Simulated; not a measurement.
**YN: energy and pressure over a range of volumes**

One table from this session's results is given with a row withheld; the runs are named, their logs left out.

Method: DFT PBE, scalar-relativistic.

1 further run of the same task is left out (set aside as unsound or not needed).

## The structure to begin with

It takes space group F-43m (No. 216, cubic). Conventional cell: a = 5.279 Å, b = 5.279 Å, c = 5.279 Å, α = 90.00°, β = 90.00°, γ = 90.00°. Around Y (site symmetry -43m) lie 4 N at 2.29 Å. N (site symmetry -43m) has 4 Y at 2.29 Å as nearest neighbours.

As a file:

```cif
data_structure
_symmetry_space_group_name_H-M 'F-43m'
_symmetry_Int_Tables_number 216
_cell_length_a 5.2787
_cell_length_b 5.2787
_cell_length_c 5.2787
_cell_angle_alpha 90.000
_cell_angle_beta 90.000
_cell_angle_gamma 90.000
_cell_volume 147.09
loop_
_atom_site_label
_atom_site_type_symbol
_atom_site_symmetry_multiplicity
_atom_site_Wyckoff_symbol
_atom_site_fract_x
_atom_site_fract_y
_atom_site_fract_z
_atom_site_occupancy
Y1 Y 4 a 0.00000 0.00000 0.00000 1
N1 N 4 d 0.25000 0.25000 0.75000 1
```

The file gives the conventional cell by its symmetry; the runs use the cell typed in the input.

The structure (zincblende type) was typed from a prototype and relaxed by PAW; whether it is the ground state wasn't tested.

Atoms are numbered in the order of the input: Y1, N2.

The first run:

Input file input.yaml:

```yaml
crystal:
  lattice:
    - [0.0, 2.5859053997, 2.5859053997]
    - [2.5859053997, 0.0, 2.5859053997]
    - [2.5859053997, 2.5859053997, 0.0]
  atoms:
    - { symbol: "Y", position: [0.0, 0.0, 0.0] }
    - { symbol: "N", position: [0.25, 0.25, 0.25] }
kpoints:
  mp_grid: { grid: [12, 12, 12] }
scf:
  occupations: { method: fermi_dirac, width: 0.08 }
hamiltonian:
  xc: pbe
  pseudopotentials: { kind: all_electron, lapw: { basis_error: 0.001 } }
output:
  forces: true
  stress: true
  eigenvalues: true
```

Steps of the session up to this table: Volume × 0.9405, LAPW; Volume × 0.9405, PAW; Volume × 0.9405, crystal datasets; Volume × 0.97, LAPW; Volume × 0.97, PAW; Volume × 1.03, LAPW; Volume × 1.03, PAW; Volume × 1.06, LAPW; Volume × 1.06, PAW; Volume × 1.06, crystal datasets.

One table of the session follows, with a row left open; its other results are not shown here.

It belongs to the step «The equation of state». 

```
          method  volume (Å³/atom)  gap on the k mesh (eV)
            LAPW            17.292                    2.22
            LAPW            17.834                    2.14
            LAPW            18.386                    2.06
            LAPW            18.937                    1.99
            LAPW            19.489                    1.91
             PAW            17.292                    2.22
             PAW            17.834                    2.14
             PAW            18.386                    2.06
             PAW            18.937                       ?
             PAW            19.489                    1.91
crystal datasets            17.292                    2.22
crystal datasets            18.386                    2.06
crystal datasets            19.489                    1.91
```

Estimate the missing values for PAW, 18.937.

As computed: gap on the k mesh (eV): 1.98. In the column «gap on the k mesh (eV)» it lies between crystal datasets, 19.489 (1.91) and LAPW, 18.937 (1.99).

Caveats from the session: Warnings in the runs' records: gradients without spin orbit, crystal datasets made.

Timing: 12 timed runs behind this (inputs of 2 atoms) took 3.4 to 30 s of wall time each (median 13 s), on one thread (processor not recorded). The program was a development build.
